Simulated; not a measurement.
Method: r2SCAN, no spin polarisation; PAW, plane waves to 500 eV, 6×6×6 Γ-centred mesh, gaussian occupations (width 0.1599 eV), atoms fixed. The cell carries a charge of -1 e on a uniform background.

Computed maps in the lattice plane spanned by b (left to right, 6.85 Å, 21 points from zero) and c (bottom to top, 8.85 Å, 26 points from zero), 69° apart, at height 0.267 along a. The fields are smooth PAW ones with compensation charges, not the true ones near nuclei.

Valence density. Digits on a logarithmic scale: 0 up to 0.03 e/Å³, each further digit a factor of 1.6, 9 from 1.3 e/Å³ up:
```
245777654223589999742
246777775422368998742
245774577532135676532
345774267642112344322
345677677643100011122
456677777643100000123
466777665542100000023
467776654332111100013
456776643222234431012
346676543212467764212
234566543112579997521
123444432112589999752
101223321002589989963
100011110000369999974
100000000000147999974
100000000000014678763
100000000000001345542
111000000000000012221
222210000000000000012
344432100000000000012
455543210001121100023
456665321013455421123
466765431124678753123
456766532125899986322
356666542125899998532
345676543224799899742
```

ELF. Ten even steps from '0' (0.00) to '9' (0.94):
```
147887654101798579940
147764577610279999830
147720069861026888610
146850039996001343100
456884049998300000001
677788679998400000014
888877667875100000136
899876544431000000037
899987642100024420015
799999863100378985101
279999974101699999610
037999975101798569960
003678775100698206983
000245543100489725996
100001111000169988996
000000000000015899974
000000000000000356530
013310000000000000000
467753100000000000001
899987410000000000025
999998740000121000147
999999851003677510037
899998761006899972005
688877652017998998202
367775431006983389700
146776431004993059820
```

Problem. The cell is Rb$_{2}$P$_{3}$. Which atoms lie within 0.2 Å of this plane, and where (fractions of b and c)?

Solution. Rb at (0.75, 0.50), P at (0.27, 0.86), Rb at (0.71, 0.00). The whole cell:
```yaml
crystal:
  lattice:
    - [-4.97754, 0.00000, 4.71099]
    - [4.97754, 0.00000, 4.71099]
    - [0.00000, 7.48677, 4.71099]
  atoms:
    - { symbol: Rb, position: [0.75000, 0.25000, 0.50000] }
    - { symbol: Rb, position: [0.25000, 0.75000, 0.50000] }
    - { symbol: P, position: [0.12460, 0.12460, 0.14240] }
    - { symbol: P, position: [0.26700, 0.26700, 0.85760] }
    - { symbol: P, position: [0.87540, 0.87540, 0.85760] }
    - { symbol: P, position: [0.73300, 0.73300, 0.14240] }
    - { symbol: P, position: [0.85650, 0.85650, 0.28700] }
    - { symbol: P, position: [0.14350, 0.14350, 0.71300] }
    - { symbol: Rb, position: [0.71227, 0.28773, 0.00000] }
    - { symbol: Rb, position: [0.28773, 0.71227, 0.00000] }
```

Origin: a known structure type with other elements, at an estimated volume, so it need not be a known compound. Caveats: many states at the Fermi level without spin polarisation, so a magnetic state may lie lower; charged cell with a uniform background; wide smearing.

The run behind this (10 atoms in its input) took 2.6 min of wall time on one thread (processor not recorded). Launch command: `dft run input.yaml --threads 1 --pin off --max-ram 2560MiB --backend cpu --events-out ev --progress --plain --runs-dir out`. The program was a development build.
